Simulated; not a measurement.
# Gradients around a point defect in MoS2 with phosphorus replacing S

Defect: phosphorus replacing S, cell charge -1, 36 atoms; a supercell of MoS2 (space group P6_3/mmc) built from a structure deposited in the COD, with the ions relaxed around the defect (PBE).

```cif
data_structure
_symmetry_space_group_name_H-M 'P 1'
_symmetry_Int_Tables_number 1
_cell_length_a 9.5070
_cell_length_b 6.3380
_cell_length_c 12.3240
_cell_angle_alpha 90.000
_cell_angle_beta 90.000
_cell_angle_gamma 120.000
_cell_volume 643.10
loop_
_atom_site_label
_atom_site_type_symbol
_atom_site_fract_x
_atom_site_fract_y
_atom_site_fract_z
_atom_site_occupancy
Mo1 Mo 0.11112 0.33335 0.25060 1
Mo2 Mo 0.11119 0.83338 0.25043 1
Mo3 Mo 0.44434 0.33324 0.25037 1
Mo4 Mo 0.44432 0.83325 0.25038 1
Mo5 Mo 0.77779 0.33317 0.25030 1
Mo6 Mo 0.77786 0.83356 0.25027 1
Mo7 Mo 0.22176 0.16699 0.75025 1
Mo8 Mo 0.22174 0.66567 0.75035 1
Mo9 Mo 0.55578 0.16685 0.75015 1
Mo10 Mo 0.55627 0.66715 0.74971 1
Mo11 Mo 0.88957 0.16723 0.74998 1
Mo12 Mo 0.88834 0.66622 0.74930 1
P13 P 0.11138 0.33372 0.61810 1
S14 S 0.11110 0.83322 0.62307 1
S15 S 0.44354 0.33309 0.62330 1
S16 S 0.44344 0.83210 0.62349 1
S17 S 0.77833 0.33269 0.62292 1
S18 S 0.77905 0.83537 0.62287 1
S19 S 0.22211 0.16665 0.12359 1
S20 S 0.22211 0.66652 0.12358 1
S21 S 0.55549 0.16661 0.12348 1
S22 S 0.55551 0.66664 0.12352 1
S23 S 0.88910 0.16685 0.12349 1
S24 S 0.88898 0.66670 0.12357 1
S25 S 0.11095 0.33317 0.87635 1
S26 S 0.10893 0.83176 0.87650 1
S27 S 0.44526 0.33458 0.87638 1
S28 S 0.44541 0.83336 0.87637 1
S29 S 0.77793 0.33469 0.87639 1
S30 S 0.77798 0.83226 0.87633 1
S31 S 0.22214 0.16688 0.37766 1
S32 S 0.22213 0.66632 0.37766 1
S33 S 0.55548 0.16654 0.37724 1
S34 S 0.55565 0.66681 0.37721 1
S35 S 0.88911 0.16682 0.37760 1
S36 S 0.88877 0.66660 0.37722 1
```

Atom numbers follow the list; atoms alike are taken as one site, whose name carries the number of the first.

The defect sits at fractional position (0.1114, 0.3337, 0.6181).

All values are calculated (DFT, r2SCAN, plane waves and PAW, scalar-relativistic, 500 eV cutoff, Γ-centred 3×4×2 k-points, Fermi–Dirac smearing 0.01 eV, cell charge -1), not measured.

V_zz is the principal component of the electric field gradient with the largest magnitude, η = (V_xx − V_yy)/V_zz and C_Q = eQV_zz/h.

Moments used: Q(95Mo) = -22.00 mb; Q(33S) = -69.40 mb. A dash for C_Q marks nuclei without such a moment.

The last gradient column comes from a run on the pure host: its own cell of 6 atoms at the same lattice, r2SCAN, 12×12×3 k-points, ions relaxed with PBE. Small differences can come from the two k-meshes. The host run has forces up to 0.2 eV/Å, so its positions are off equilibrium and its gradients hang on them.

**Question.** What gradients do the nuclei at and around the defect feel?

**Answer.** The run is not spin-polarised.

| site | atoms alike | distance (Å) | to the next image (Å) | V_zz (10²¹ V/m²) | η | C_Q (MHz) | V_zz (η) in the pure host |
| --- | --- | --- | --- | --- | --- | --- | --- |
| P | 1 | 0.00 | 6.34 | -6.24 | 0.01 | – | S -5.38 (0.00) |
| Mo8 | 1 | 2.44 | 5.11 | -8.66 | 0.05 | 4.60 | -7.71 (0.00) |
| Mo11 | 1 | 2.44 | 6.79 | -8.46 | 0.12 | 4.50 | -7.71 (0.00) |
| Mo7 | 1 | 2.45 | 5.11 | -8.64 | 0.05 | 4.60 | -7.71 (0.00) |
| S16 | 1 | 3.16 | 5.49 | -5.28 | 0.14 | 8.86 | -5.38 (0.00) |
| S18 | 1 | 3.16 | 5.49 | -5.29 | 0.14 | 8.87 | -5.38 (0.00) |
| S15 | 1 | 3.16 | 5.49 | -5.28 | 0.14 | 8.86 | -5.38 (0.00) |
| S17 | 1 | 3.16 | 5.49 | -5.28 | 0.13 | 8.87 | -5.38 (0.00) |
| S14 | 1 | 3.17 | 3.17 | -5.38 | 0.16 | 9.03 | -5.38 (0.00) |
| S25 | 1 | 3.18 | 7.09 | -5.05 | 0.01 | 8.48 | -5.38 (0.00) |
| S31 | 2 | 3.48 | 5.68 | -5.17 | 0.02 | 8.68 | -5.38 (0.00) |
| S35 | 1 | 3.48 | 7.23 | -5.19 | 0.01 | 8.71 | -5.38 (0.00) |
| Mo6 | 1 | 5.53 | 7.12 | -7.78 | 0.01 | 4.14 | -7.71 (0.00) |
| S21 | 1 | 7.78 | 7.78 | -5.42 | 0.00 | 9.10 | -5.38 (0.00) |

The nearest sites are listed, then the nearest (where missing) and the farthest of each element: 14 of 34 sites, with |V_zz| up to 7.96 on the others.

Against the pure host, among the host's own atoms, the gradient tensor moves most on Mo8 at 2.44 Å, by 3.37 along its most changed direction (V_zz from -7.71 to -8.66); on S21, the farthest listed (7.78 Å), it moves by 0.04.

The impurity has 3 Mo at 2.44–2.45 Å.

The defect repeats with the cell of 36 atoms, so it feels its images. S14 and S21 lie about as near to a second image as to the first, so V_zz and η there (zeros too) aren't those beside a lone defect. The shape of the repeated cell lowers the symmetry of the defect's site from 3m to 1, so η and the spread among like neighbours partly reflect the cell. A uniform background compensates the cell's charge. Without spin–orbit coupling (the program notes it for Mo) the gradients can shift by some per cent, and by up to a factor of two as the program warns. At these positions the forces reach 0.3 eV/Å with r2SCAN.

Timing: of two timed runs behind this (inputs of 6 to 36 atoms), the shorter needed 2.5 min of wall time and the longer 3.1 min, on 1 to 4 threads of Arm Neoverse N1 or Arm Neoverse V1. Launch command of the longer: `dft run input.yaml --threads 4 --pin off --max-ram 8192MiB --backend cpu --events-out ev --progress --plain --runs-dir out`. The machines were shared with other jobs. The program was a development build.
